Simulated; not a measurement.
Levels of theory for La3YO6 (A-La2O3 sites, Pm)

All numbers come from an electronic-structure code. Non-magnetic throughout. Whether this structure exists isn't addressed.

The cell is a 10-atom cell of La3YO6 built on A-La2O3 (relaxed group Pm); cell and atoms were relaxed with r2SCAN. Space group Pm (No. 6), monoclinic; a = 6.051 Å, b = 3.883 Å, c = 6.697 Å, β = 90.2° in the conventional setting, 15.73 Å³ an atom. Around La lie 7 O at 2.35–2.67 Å; around Y lie 7 O at 2.24–2.78 Å; around O lie 2 Y at 2.24 Å and 2 La at 2.38–2.53 Å; around O lie 1 Y at 2.25 Å and 3 La at 2.32–2.35 Å; around O lie 4 La at 2.54–2.77 Å and 2 Y at 2.78 Å; around La lie 7 O at 2.32–2.85 Å; around La lie 7 O at 2.37–2.77 Å; around O lie 1 Y at 2.24 Å and 3 La at 2.37–2.51 Å (further sites aren't listed).

```xyz
10
Lattice="6.0512 0.0000 0.0130 0.0000 3.8827 0.0000 0.0144 0.0000 6.6969" Properties=species:S:1:pos:R:3 pbc="T T T"
La    4.6266    1.9414    2.2046
Y     1.5839    0.0000    1.1627
O     2.1005    1.9414    2.1511
O     3.8356    0.0000    1.1408
O    -0.0629    1.9414    0.0502
La    4.5930    0.0000    5.6404
La    1.5069    1.9414    4.4527
O     2.0852    0.0000    5.6761
O     3.9179    1.9414    4.4747
O     0.0824    0.0000    3.2346
```

On this one geometry the levels give:
```json
{"level": "PBE", "k mesh": "4×6×4", "gap (eV)": "3.82", "kind": "indirect", "edges": "E → Γ–Z (0.70)", "least direct gap (eV)": "4.00"}
{"level": "PBE+SOC", "k mesh": "4×6×4", "gap (eV)": "3.80", "kind": "indirect", "edges": "E → Γ–Z (0.70)", "least direct gap (eV)": "3.98"}
{"level": "r2SCAN", "k mesh": "4×6×4", "gap (eV)": "4.21", "kind": "indirect", "edges": "E → Γ–Z (0.70)", "least direct gap (eV)": "4.39"}
{"level": "HSE06", "k mesh": "4×4×2", "gap (eV)": "5.28", "kind": "indirect", "edges": "E → Γ–Z (0.70)", "least direct gap (eV)": "5.47"}
{"level": "PBE0", "k mesh": "4×4×2", "gap (eV)": "6.02", "kind": "indirect", "edges": "E → Γ–Z (0.70)", "least direct gap (eV)": "6.22"}
```
PBE: smearing of 0.02 eV; the others have fixed occupations.
Wave cutoffs: 420 eV, 500 eV (r2SCAN).
Points off the special ones are mesh points or PBE's searched band edges, reused at the other levels.

With HSE06 the valence top lies at E and the conduction bottom at Γ–Z (0.70 of the way from Γ), 5.28 eV higher; the smallest vertical gap, at Γ–Z (0.67 of the way from Γ), is 5.47 eV. Spin-orbit coupling changes the PBE gap by -0.02 eV, to 3.80 eV.

r2SCAN covers 27 % of the step from PBE to HSE06. Spin-orbit coupling moves the least or the direct gap by up to 0.02 eV, so it can be left out where a tenth of an eV counts. Among these functionals the gap stays indirect.

r2SCAN (ground state on 4×6×4): The clamped-ion dielectric constant comes out as 4.28, 4.44 and 4.43 along x, y and z. Born charges, averaged over directions: La +4.06 to +4.09, Y +3.71, O -2.76 to -2.58 e. The program notes that the ground state's band table doesn't vouch for all the bands that the response reads.

Only the levels marked +SOC include spin-orbit coupling.

The meshes of the hybrids are coarse, so their gaps aren't converged to the digits shown.

Run times: 8 timed runs behind this (inputs of 10 atoms) took 13 s to 2.9 min of wall time each (median 85 s), on 2 threads of AMD EPYC 7R13 (Zen 3), plus one NVIDIA H100 GPU for 4 of the runs. Of these: PBE band structure, 30 s on 2 threads; r2SCAN single point, 35 s on 2 threads; HSE06 single point, 78 s on one NVIDIA H100 GPU, with 2 threads; PBE0 single point, 91 s on one NVIDIA H100 GPU, with 2 threads; PBE relaxation, 2.7 min on 2 threads; r2SCAN relaxation, 2.9 min on 2 threads. Launch command of the longest: `dft run input.yaml --threads 2 --pin off --max-ram 29491MiB --backend cpu --events-out ev --progress --plain --runs-dir out`. The times give a sense of scale, and aren't a controlled comparison. The hosts were shared, and the program was a development build.
